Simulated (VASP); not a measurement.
## ZnSnN2 in VASP 6.6.1, single-point calculation

INCAR

```
ENCUT = 520
NBANDS = 26
EDIFF = 1E-7
SIGMA = 0.02
IBRION = -1
LREAL = .FALSE.
LASPH = .TRUE.
NELM = 60
ISMEAR = -1
PREC = Accurate
LWAVE = .FALSE.
ISIF = 2
LCHARG = .FALSE.
NSW = 0
METAGGA = MBJ
```

KPOINTS

```
KPOINTS created by Atomic Simulation Environment
0
Gamma
8 8 8
0 0 0
```

POSCAR

```
Zn Sn N
 1.0000000000000000
     1.7785856773794728    1.0268669196118514    5.3109624449000004
    -1.7785856773794728    1.0268669196118514    5.3109624449000004
     0.0000000000000000   -2.0537338392237028    5.3109624449000004
 Zn  Sn  N
   1   1   2
Cartesian
  1.7785856773794724  1.0268669196118512  5.4175528111136231
  0.0000000000000000  0.0000000000000001  7.9240048003847798
  0.0000000000000000  0.0000000000000000  5.9014211966677861
  0.0000000000000001 -0.0000000000000001 13.9505364756453911
```

The recommended PBE PAW datasets give the neutral cell 36 valence electrons.

Command

```
mpirun -np 1 vasp_std
```

OSZICAR

```
N       E                     dE             d eps       ncg     rms          rms(c)
DAV:   1     0.723582724856E+03    0.72358E+03   -0.17663E+04  3420   0.201E+03
DAV:   2     0.432905890440E+03   -0.29068E+03   -0.27590E+03  3542   0.439E+02
DAV:   3     0.393011540270E+03   -0.39894E+02   -0.39062E+02  3946   0.154E+02
DAV:   4     0.391370603480E+03   -0.16409E+01   -0.16296E+01  3978   0.330E+01
DAV:   5     0.391334303484E+03   -0.36300E-01   -0.36286E-01  4314   0.500E+00    0.145E+01
DAV:   6     0.396457380520E+03    0.51231E+01   -0.64719E+01  5058   0.208E+02    0.150E+01
DAV:   7     0.396090187760E+03   -0.36719E+00   -0.25054E+01  4166   0.550E+01    0.796E+00
DAV:   8     0.398129840485E+03    0.20397E+01   -0.44732E+00  3532   0.191E+01    0.567E+00
DAV:   9     0.398462578572E+03    0.33274E+00   -0.13742E+00  3694   0.215E+01    0.232E+00
DAV:  10     0.399032540110E+03    0.56996E+00   -0.33800E-01  4672   0.748E+00    0.139E+00
...
DAV:  52     0.400545736651E+03   -0.17810E-05   -0.66437E-12  1738   0.241E-05    0.815E-06
DAV:  53     0.400545735493E+03   -0.11580E-05   -0.44301E-12  1738   0.161E-05    0.648E-06
DAV:  54     0.400545734150E+03   -0.13433E-05   -0.34784E-12  1732   0.107E-05    0.513E-06
DAV:  55     0.400545732728E+03   -0.14224E-05   -0.75248E-13  1732   0.825E-06    0.323E-06
DAV:  56     0.400545733796E+03    0.10686E-05   -0.54013E-13  1732   0.738E-06    0.494E-06
DAV:  57     0.400545732709E+03   -0.10866E-05   -0.36592E-12  1732   0.804E-06    0.292E-06
DAV:  58     0.400545732057E+03   -0.65250E-06    0.15149E-12  1732   0.657E-06    0.234E-06
DAV:  59     0.400545731206E+03   -0.85079E-06   -0.19751E-12  1732   0.362E-06    0.110E-06
DAV:  60     0.400545730733E+03   -0.47291E-06    0.32299E-12  1732   0.313E-06
   1 F= 0.40054573E+03 E0= 0.40054593E+03  d E =-.397567E-03
```

Standard output (part)

```
POSCAR found type information on POSCAR ZnSnN
 POSCAR found :  3 types and       4 ions
 LDA part: xc-table for (None), standard interpolation
 POSCAR, INCAR and KPOINTS ok, starting setup
 WAVECAR not read
 entering main loop
|     The electronic self-consistency was not achieved in the given           |
|     number of steps (NELM). The forces and other quantities evaluated       |
|     might not be reliable so examine the results carefully. If you find     |
|     spurious results, we suggest increasing NELM, if you were close to      |
|     convergence or switching to a different ALGO or adjusting the           |
|     density mixing parameters otherwise.                                    |
```

It didn't converge.

The run took about 12 min on one core of a shared host (Intel Xeon Platinum 8488C) and held 0.35 GiB at most.
